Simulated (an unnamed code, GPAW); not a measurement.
# 1,4-diethynylbenzene between two Al chains: relaxation, then transmission at several levels

How well does 1,4-diethynylbenzene between two Al chains conduct once its atoms have relaxed, and how much do cheaper levels lose?

Program: GPAW 26.7.0 and the unnamed code. Level of theory: unnamed-code plane waves; relaxation of the junction with the lead ends held, in the first sound run; inputs show where later runs differ. Results are calculated unless marked as measured.

Most raw output is cut from this account.

## Step 1: The starting structure

The cell holds 28 atoms: 14 Al, 10 C and 4 H. Cell: a = 10.810 Å, b = 9.000 Å, c = 43.081 Å, α = 90.0°, β = 90.0°, γ = 90.0°. Regions: left lead, 7 atoms (7 Al); channel, 14 atoms (10 C and 4 H); right lead, 7 atoms (7 Al). Vacuum lies along a and b. The structure is stacked along c, and the current runs across the ab planes.

## Step 2: Relaxation

Transmission follows bond lengths closely, so the atoms between the held lead ends are relaxed first, from a slightly shaken start that lets symmetry break.

The input, input.yaml:

```yaml
crystal:
  lattice:
    - [10.8102056561, 0.0, 0.0]
    - [0.0, 9.0, 0.0]
    - [0.0, 0.0, 43.0806335337]
  atoms:
    - { symbol: Al, position: [0.5, 0.5, 0.0278547436] }
    - { symbol: Al, position: [0.5, 0.5, 0.0835642307] }
    - { symbol: Al, position: [0.5, 0.5, 0.1392737179] }
    - { symbol: Al, position: [0.5, 0.5, 0.194983205] }
    - { symbol: Al, position: [0.5, 0.5, 0.2506926921] }
    - { symbol: Al, position: [0.4966508052, 0.5004378597, 0.3062413202] }
    - { symbol: Al, position: [0.4985452221, 0.5009711253, 0.3627581609] }
    - { symbol: C, position: [0.4999693337, 0.4960697499, 0.4067322567] }
[... 16 atom lines left out ...]
    - { symbol: Al, position: [0.5, 0.5, 0.805016795] }
    - { symbol: Al, position: [0.5, 0.5, 0.8607262821] }
    - { symbol: Al, position: [0.5, 0.5, 0.9164357693] }
    - { symbol: Al, position: [0.5, 0.5, 0.9721452564] }
kpoints:
  mp_grid: { grid: [1, 1, 2] }
hamiltonian:
  xc: pbe
scf:
  occupations: { method: fermi_dirac, width: 0.1 }
relax:
  f_tol: 0.03
  max_steps: 80
  constraints: [{ sites: [0, 1, 2, 3, 4, 23, 24, 25, 26, 27] }]
```

Started as:

```console
> dft run input.yaml --threads 4 --pin off --max-ram 8192MiB --backend cpu --events-out ev --progress --plain --runs-dir out
```

It took 2.3 min on 4 threads of Arm Neoverse V2, shared host; peak memory 4 GiB.

The steps of the relaxation:

```csv
step,energy less that of the first step (eV),largest force component (eV/Å)
1,0.0000,6.7622
2,-1.0980,3.0722
3,-1.3852,0.4012
4,-1.4492,0.3749
5,-1.5417,0.3737
6,-1.6556,0.3167
7,-1.7729,0.2290
8,-1.8444,0.1678
9,-1.8753,0.0553
10,-1.8778,0.1409
11,-1.8806,0.0519
12,-1.8823,0.0289
13,-1.8837,0.0341
14,-1.8845,0.0292
15,-1.8853,0.0187
16,-1.8857,0.0200
```

The atoms that moved most (Å):

```csv
atom,dx,dy,dz,length
Al23,0.992,-0.507,0.056,1.115
Al6,-1.019,-0.360,-0.010,1.081
Al7,0.204,0.020,-0.110,0.233
Al22,-0.172,0.049,0.130,0.221
C15,-0.001,-0.186,-0.068,0.198
H17,0.018,-0.177,-0.050,0.184
C13,0.038,-0.173,-0.008,0.177
C14,-0.050,-0.153,0.064,0.173
```

The relaxed structure:

```cif
data_structure
_symmetry_space_group_name_H-M 'P 1'
_symmetry_Int_Tables_number 1
_cell_length_a 10.8102
_cell_length_b 9.0000
_cell_length_c 43.0806
_cell_angle_alpha 90.000
_cell_angle_beta 90.000
_cell_angle_gamma 90.000
_cell_volume 4191.39
loop_
_atom_site_label
_atom_site_type_symbol
_atom_site_fract_x
_atom_site_fract_y
_atom_site_fract_z
_atom_site_occupancy
Al1 Al 0.50000 0.50000 0.02785 1
Al2 Al 0.50000 0.50000 0.08356 1
Al3 Al 0.50000 0.50000 0.13927 1
Al4 Al 0.50000 0.50000 0.19498 1
Al5 Al 0.50000 0.50000 0.25069 1
Al6 Al 0.40242 0.46042 0.30602 1
Al7 Al 0.51740 0.50321 0.36020 1
C8 C 0.49261 0.48721 0.40473 1
C9 C 0.49477 0.48720 0.43351 1
C10 C 0.49634 0.48643 0.46662 1
H11 H 0.69609 0.48195 0.47059 1
H12 H 0.29709 0.49083 0.47193 1
C13 C 0.60912 0.48385 0.48336 1
C14 C 0.38540 0.48882 0.48411 1
C15 C 0.61081 0.48343 0.51561 1
C16 C 0.38721 0.48870 0.51637 1
H17 H 0.69898 0.48112 0.52785 1
H18 H 0.30035 0.49058 0.52919 1
C19 C 0.49993 0.48603 0.53312 1
C20 C 0.50168 0.48600 0.56625 1
C21 C 0.50437 0.48474 0.59503 1
Al22 Al 0.48121 0.50767 0.63950 1
Al23 Al 0.58960 0.44243 0.69373 1
Al24 Al 0.50000 0.50000 0.74931 1
Al25 Al 0.50000 0.50000 0.80502 1
Al26 Al 0.50000 0.50000 0.86073 1
Al27 Al 0.50000 0.50000 0.91644 1
Al28 Al 0.50000 0.50000 0.97215 1
```

Numbers from this step:

- free energy: -10067.5686 eV
- smearing term TS: 0.6364 eV
- symmetry operations: 1

The relaxation lowered the energy of the cell by 1.89 eV.

## Step 3: Plane-wave reference (PBE)

Plane waves give the reference curve, free of the bias of atom-centred orbitals.

This step: unnamed-code plane waves; Landauer transmission by layers, zero bias (unnamed code).

The input, input.yaml:

```yaml
crystal:
  lattice:
    - [10.8102056561, 0.0, 0.0]
    - [0.0, 9.0, 0.0]
    - [0.0, 0.0, 43.0806335337]
  atoms:
    - { symbol: Al, position: [0.5, 0.5, 0.0278547436] }
    - { symbol: Al, position: [0.5, 0.5, 0.0835642307] }
    - { symbol: Al, position: [0.5, 0.5, 0.1392737179] }
    - { symbol: Al, position: [0.5, 0.5, 0.194983205] }
    - { symbol: Al, position: [0.5, 0.5, 0.2506926921] }
    - { symbol: Al, position: [0.4024167275, 0.4604238845, 0.3060183825] }
    - { symbol: Al, position: [0.5173966514, 0.503211402, 0.3602013162] }
    - { symbol: C, position: [0.4926093289, 0.4872089806, 0.4047253018] }
[... 16 atom lines left out ...]
    - { symbol: Al, position: [0.5, 0.5, 0.805016795] }
    - { symbol: Al, position: [0.5, 0.5, 0.8607262821] }
    - { symbol: Al, position: [0.5, 0.5, 0.9164357693] }
    - { symbol: Al, position: [0.5, 0.5, 0.9721452564] }
kpoints:
  mp_grid: { grid: [1, 1, 2] }
hamiltonian:
  xc: pbe
scf:
  occupations: { method: fermi_dirac, width: 0.1 }
output:
  transmission:
    leads: [[0, 1]]
    e_range: [-2, 2]
    de: 0.025
    kmesh: [1, 1]
    reduced_basis: true
  write_potential: true
  write_density: true
  volumetric_format: npy
  elf: true
```

Wall time 1.8 min (4 threads); peak memory 4 GiB.

This step gave:

```
free energy                                             : -10067.5688 eV
lead level                                              : 0 eV from the Fermi level
transmission at the Fermi level (one spin)              : 0.05435
open channels of the lead at the Fermi level (one spin) : 2
step of the potential along the lead                    : 2.5 meV
offset of the lead                                      : 0 Å
filling of the lead less its bulk value, in size        : 14.6 meV
conductance                                             : 0.05808 G₀
```

One spin. Transmission, zone mean against energy, zero at the Fermi level:

energy (eV), transmission, zone mean and a bar:
```
   -2.000       0.00 
   -1.900       0.00 
   -1.800       0.00 
   -1.700       0.00 
   -1.600       0.00 
   -1.500       0.00 
   -1.400       0.00 
   -1.300       0.00 
   -1.200       0.00 
   -1.100       0.00 
   -1.000       0.00 
   -0.900       0.00 
   -0.800       0.00 
   -0.700       0.00 
   -0.600       0.00 
   -0.500       0.00 
   -0.400       0.00 
   -0.300       0.00 
   -0.200       0.01 
   -0.100       0.02 #
    0.000       0.05 ##
    0.100       0.12 ####
    0.200       0.25 ########
    0.300       0.46 ##############
    0.400       0.63 ###################
    0.500       0.69 #####################
    0.600       0.71 #####################
    0.700       0.75 ######################
    0.800       0.82 #########################
    0.900       0.92 ############################
    1.000       0.98 #############################
    1.100       1.00 ##############################
    1.125       1.00 ##############################
    1.200       0.99 ##############################
    1.300       0.95 ############################
    1.400       0.89 ##########################
    1.500       0.83 #########################
    1.600       0.79 ########################
    1.700       0.77 #######################
    1.800       0.78 #######################
    1.900       0.81 ########################
    2.000       0.85 #########################
```

One spin. Table of open channels, zone mean by energy, zero at the Fermi level:

```csv
energy (eV),"open channels, zone mean"
-2.000,1
-1.900,1
-1.800,1
-1.700,1
-1.600,1
-1.500,1
-1.400,1
-1.300,1
-1.200,0
-1.100,0
-1.000,0
-0.900,0
-0.800,0
-0.700,0
-0.600,0
-0.500,0
-0.400,1
-0.300,2
-0.200,2
-0.100,2
0.000,2
0.100,2
0.200,2
0.300,2
0.400,2
0.500,2
0.600,2
0.700,2
0.800,2
0.900,2
1.000,3
1.100,3
1.200,3
1.300,3
1.400,3
1.500,3
1.600,3
1.700,3
1.800,3
1.900,3
2.000,3
```

Crystal 0, spin -, k parallel (0, 0); distinct values, listed up to 1.5 1/Å. The Im kz of the slowest decaying states by energy, zero at the Fermi level:

```csv
energy (eV),decay 1 (Å⁻¹),decay 2 (Å⁻¹),decay 3 (Å⁻¹),decay 4 (Å⁻¹)
-2.000,0.670,0.673,1.16,1.26
-1.800,0.627,0.630,1.14,1.24
-1.600,0.580,0.583,1.11,1.22
-1.400,0.530,0.533,1.09,1.20
-1.200,0.0359,0.474,0.477,1.07
-1.000,0.0788,0.410,0.414,1.04
-0.800,0.0997,0.334,0.339,1.02
-0.600,0.112,0.236,0.242,0.990
-0.400,0.0500,0.119,0.963,1.08
-0.200,0.121,0.936,1.06,1.13
0.000,0.119,0.907,1.03,1.11
0.200,0.112,0.878,1.01,1.08
0.400,0.101,0.848,0.982,1.06
0.600,0.0834,0.816,0.955,1.03
0.800,0.0530,0.783,0.927,1.01
1.000,0.749,0.898,0.979,1.01
1.200,0.712,0.868,0.951,0.983
1.400,0.674,0.837,0.923,0.955
1.600,0.634,0.805,0.894,0.927
1.800,0.591,0.772,0.865,0.898
2.000,0.544,0.737,0.834,0.868
```

Crystal 0, spin -, k parallel (0, 0). Re kz of states that move upwards against energy, zero at the Fermi level:

```csv
energy (eV),channel 1 (Å⁻¹),channel 2 (Å⁻¹),channel 3 (Å⁻¹)
-2.000,1.13,-,-
-1.900,1.15,-,-
-1.800,1.16,-,-
-1.700,1.18,-,-
-1.600,1.20,-,-
-1.500,1.22,-,-
-1.400,1.24,-,-
-1.300,1.27,-,-
-1.200,-,-,-
-1.100,-,-,-
-1.000,-,-,-
-0.900,-,-,-
-0.800,-,-,-
-0.700,-,-,-
-0.600,-,-,-
-0.500,-,-,-
-0.400,0.0261,-,-
-0.300,0.160,0.170,-
-0.200,0.232,0.239,-
-0.100,0.286,0.292,-
0.000,0.332,0.336,-
0.100,0.372,0.376,-
0.200,0.408,0.412,-
0.300,0.441,0.444,-
0.400,0.472,0.475,-
0.500,0.501,0.504,-
0.600,0.528,0.531,-
0.700,0.554,0.557,-
0.800,0.579,0.582,-
0.900,0.603,0.605,-
1.000,-1.26,0.626,0.628
1.100,-1.24,0.648,0.650
1.200,-1.22,0.669,0.671
1.300,-1.20,0.690,0.692
1.400,-1.19,0.710,0.712
1.500,-1.17,0.730,0.732
1.600,-1.16,0.749,0.751
1.700,-1.15,0.767,0.769
1.800,-1.14,0.786,0.787
1.900,-1.12,0.803,0.805
2.000,-1.11,0.821,0.822
```

The electrostatic potential energy of an electron (with the applied field's), less the Fermi level, planar mean oscillates, so the rows of the table below give means over windows of 2.39 Å about each position, cut where the curve ends. Its first 14 maxima inside the range that stand out by 2 % of the span (Å: eV): 2.4: 3.91, 4.8: 3.90, 7.2: 3.90, 9.6: 3.81, 12.0: 3.74, 14.4: 3.63, 16.8: 3.67, 18.1: 3.70, 19.3: 3.51, 21.5: 3.21, 23.8: 3.51, 25.0: 3.71, 26.3: 3.67, 28.7: 3.63. Its first 14 minima: 1.2: 3.24, 3.6: 3.24, 6.0: 3.24, 8.4: 3.21, 10.8: 3.11, 13.2: 3.12, 15.6: 2.91, 17.4: 3.16, 18.7: 3.05, 20.6: 1.79, 22.4: 1.79, 24.4: 3.05, 25.7: 3.17, 27.4: 2.91.

The electrostatic potential energy of an electron (with the applied field's), less the Fermi level, planar mean by z; means over each step:

```csv
z (Å),"electrostatic potential energy of an electron (with the applied field's), less the Fermi level, planar mean (eV)"
1.20,3.53
3.58,3.52
5.97,3.52
8.36,3.49
10.75,3.39
13.14,3.36
15.53,3.22
17.92,3.37
20.31,2.58
22.70,2.57
25.09,3.36
27.48,3.22
29.87,3.35
32.26,3.39
34.65,3.48
37.04,3.52
39.43,3.52
41.82,3.51
```

The valence density, planar mean oscillates, so the rows of the table below give means over windows of 1 Å about each position, cut where the curve ends. Its first 14 maxima inside the range that stand out by 2 % of the span (Å: e/Å³): 2.4: 0.0147, 4.6: 0.0147, 7.0: 0.0147, 9.4: 0.0146, 11.7: 0.0142, 14.7: 0.0151, 18.2: 0.0364, 20.5: 0.100, 22.6: 0.100, 24.8: 0.0365, 28.4: 0.0150, 31.4: 0.0141, 33.7: 0.0146, 36.1: 0.0147. Its first 14 minima: 1.2: 0.0105, 3.6: 0.0105, 6.0: 0.0106, 8.4: 0.0107, 10.8: 0.0106, 13.2: 0.0117, 15.9: 0.00894, 19.3: 0.0269, 21.5: 0.0549, 23.8: 0.0269, 27.2: 0.00896, 29.9: 0.0117, 32.3: 0.0106, 34.7: 0.0107.

The valence density, planar mean by z; means over each step:

```csv
z (Å),"valence density, planar mean (e/Å³)"
0,0.0144
1,0.0115
2,0.0137
3,0.0129
4,0.0121
5,0.0142
6,0.0113
7,0.0143
8,0.0122
9,0.0131
10,0.0133
11,0.0117
12,0.0140
13,0.0123
14,0.0140
15,0.0132
16,0.0107
17,0.0262
18,0.0355
19,0.0296
20,0.0622
21,0.0749
22,0.0719
23,0.0670
24,0.0293
25,0.0355
26,0.0275
27,0.0111
28,0.0129
29,0.0142
30,0.0122
31,0.0139
32,0.0119
33,0.0130
34,0.0134
35,0.0119
36,0.0144
37,0.0113
38,0.0140
39,0.0124
40,0.0125
41,0.0139
42,0.0113
```

Valence density in the ca plane at fractional y = 0.481, with atoms of Al and C and H within 0.2 Å of it. It is the smooth field of the valence electrons, not physical close to the nuclei.

Values in e/Å³, 13 rows by 16 columns, each cell a mean:
```
0.0 0.0 0.0 0.0 0.0 0.0 0.0 0.0 0.0 0.0 0.0 0.0 0.0 0.0 0.0 0.0
0.0 0.0 0.0 0.0 0.0 0.0 0.0 0.0 0.0 0.0 0.0 0.0 0.0 0.0 0.0 0.0
0.0 0.0 0.0 0.0 0.0 0.0 0.0 0.0 0.0 0.0 0.0 0.0 0.0 0.0 0.0 0.0
0.0 0.0 0.0 0.0 0.0 0.0 0.0 0.0 0.0 0.0 0.0 0.3 0.5 0.2 0.7 0.1
0.1 0.0 0.1 0.0 0.0 0.0 0.1 0.1 0.0 0.0 0.0 0.4 1.6 1.4 1.3 0.1
0.2 0.2 0.1 0.1 0.1 0.1 0.2 0.1 0.4 0.6 0.6 0.8 1.6 1.2 1.5 0.6
0.2 0.3 0.1 0.3 0.2 0.2 0.2 0.1 1.1 1.9 1.8 1.7 1.2 0.4 1.7 1.6
0.1 0.2 0.1 0.2 0.2 0.2 0.2 0.1 0.3 0.5 0.5 0.6 1.7 1.5 1.4 0.3
0.0 0.0 0.0 0.1 0.2 0.2 0.1 0.0 0.0 0.0 0.0 0.4 1.5 1.0 1.3 0.1
0.0 0.0 0.0 0.0 0.1 0.1 0.0 0.0 0.0 0.0 0.0 0.2 0.4 0.1 0.4 0.0
0.0 0.0 0.0 0.0 0.0 0.0 0.0 0.0 0.0 0.0 0.0 0.0 0.0 0.0 0.0 0.0
0.0 0.0 0.0 0.0 0.0 0.0 0.0 0.0 0.0 0.0 0.0 0.0 0.0 0.0 0.0 0.0
0.0 0.0 0.0 0.0 0.0 0.0 0.0 0.0 0.0 0.0 0.0 0.0 0.0 0.0 0.0 0.0
```
Columns run along c (16.0 Å, from fractional 0.20 to 0.57 of the cell), rows up along a (10.8 Å). Atoms in or near the plane, at fractional coordinates: Al at (0.25, 0.50), Al at (0.31, 0.40), Al at (0.36, 0.52), C at (0.40, 0.49), C at (0.43, 0.49), C at (0.47, 0.50), H at (0.47, 0.70), H at (0.47, 0.30), C at (0.48, 0.61), C at (0.48, 0.39), C at (0.52, 0.61), C at (0.52, 0.39), H at (0.53, 0.70), H at (0.53, 0.30) and more.

Electrostatic potential energy in the ca plane at fractional y = 0.481, with atoms of Al and C and H within 0.2 Å of it. With pseudopotentials it is smooth inside the atoms' cores, unlike the true potential.

Ten even steps from '0' (-49 eV) to '9' (1 eV), each cell a mean:
```
99999999999999999999999999999999999999999999
99999999999999999999999999999999999999999999
99999999999999999999999999999999999999999999
99999999999999999999999999999999999999999999
99999999999999999999999999999999999999999999
99999999999999999999999999999999999999999999
99999999999999999999999999999998548999835899
99999999999999999999999999999998426787524899
99999999999999999998899999999999720151027999
78899877899999999876678999999999710040017899
55788655689999999756657865775676444576443575
76676577579988898757757500210041006888600040
65687566578765678765567610220152016888620252
66888766788667668887789876886787632364136788
88999888998667668999999999999999710030006999
99999999998765678999999999999999731364236999
99999999999888899999999999999999416898722899
99999999999999999999999999999999768999977999
99999999999999999999999999999999999999999999
99999999999999999999999999999999999999999999
99999999999999999999999999999999999999999999
99999999999999999999999999999999999999999999
99999999999999999999999999999999999999999999
99999999999999999999999999999999999999999999
```
Columns run along c (16.0 Å, from fractional 0.20 to 0.57 of the cell; values clipped at the 3rd and 97th percentile), rows up along a (10.8 Å). Atoms in or near the plane, at fractional coordinates: Al at (0.25, 0.50), Al at (0.31, 0.40), Al at (0.36, 0.52), C at (0.40, 0.49), C at (0.43, 0.49), C at (0.47, 0.50), H at (0.47, 0.70), H at (0.47, 0.30), C at (0.48, 0.61), C at (0.48, 0.39), C at (0.52, 0.61), C at (0.52, 0.39), H at (0.53, 0.70), H at (0.53, 0.30) and more.

ELF in the ca plane at fractional y = 0.481, with atoms of Al and C and H within 0.2 Å of it. It is the smooth field of the valence electrons, not physical close to the nuclei.

Ten even steps from '0' (0.00 × 1e-1) to '9' (9.98 × 1e-1), each cell a mean:
```
00000000000000000000000000000000000000000000
00000000000000000000000000000000000000000000
00000000000000000000000000000000000000000000
00000012210000000000243100001442000000000000
00000134431000000002688610016887200000000001
00001367653100000003899940049998300000000002
11012588874100000003999961169999300000000002
32113799986200011001699974479996100122100013
53114899996322334310168647735762013444431125
74224899974456666642146327823641246776774237
86325898431688678766558865558865657876887327
87446897230798348527833641036327823851798213
98437999611898348537844752147647845864797132
95124999842688778765458856657863467876776236
84343888741256666641136317822641025655443579
87668987520013333200268856657984001322112589
89999987410000111000699983269998200000001478
78999986410000000002899971049999500000000257
68899875310000000002799950027998400000000135
46777764200000000001477510003675200000000012
23555542100000000000122100000121000000000001
11233221000000000000000000000000000000000000
00000000000000000000000000000000000000000000
00000000000000000000000000000000000000000000
```
Columns run along c (16.0 Å, from fractional 0.28 to 0.65 of the cell), rows up along a (10.8 Å). Atoms in or near the plane, at fractional coordinates: Al at (0.31, 0.40), Al at (0.36, 0.52), C at (0.40, 0.49), C at (0.43, 0.49), C at (0.47, 0.50), H at (0.47, 0.70), H at (0.47, 0.30), C at (0.48, 0.61), C at (0.48, 0.39), C at (0.52, 0.61), C at (0.52, 0.39), H at (0.53, 0.70), H at (0.53, 0.30), C at (0.53, 0.50) and more.

The largest of the program's own error estimates on the conductance is 11 %. T at the Fermi level is 0.0544 of 2 open channels a spin.

[end of part 1 of 2]

[Logs are printed without paths, hosts, clocks, repeated set-up lines and the standing remarks that a program may print on its own settings, such as how far it seeks lower states.]

[Hosts, paths, dates, database ids (printed as entryN), source tags and the programs' standing remarks are cut or masked in the printed files.]
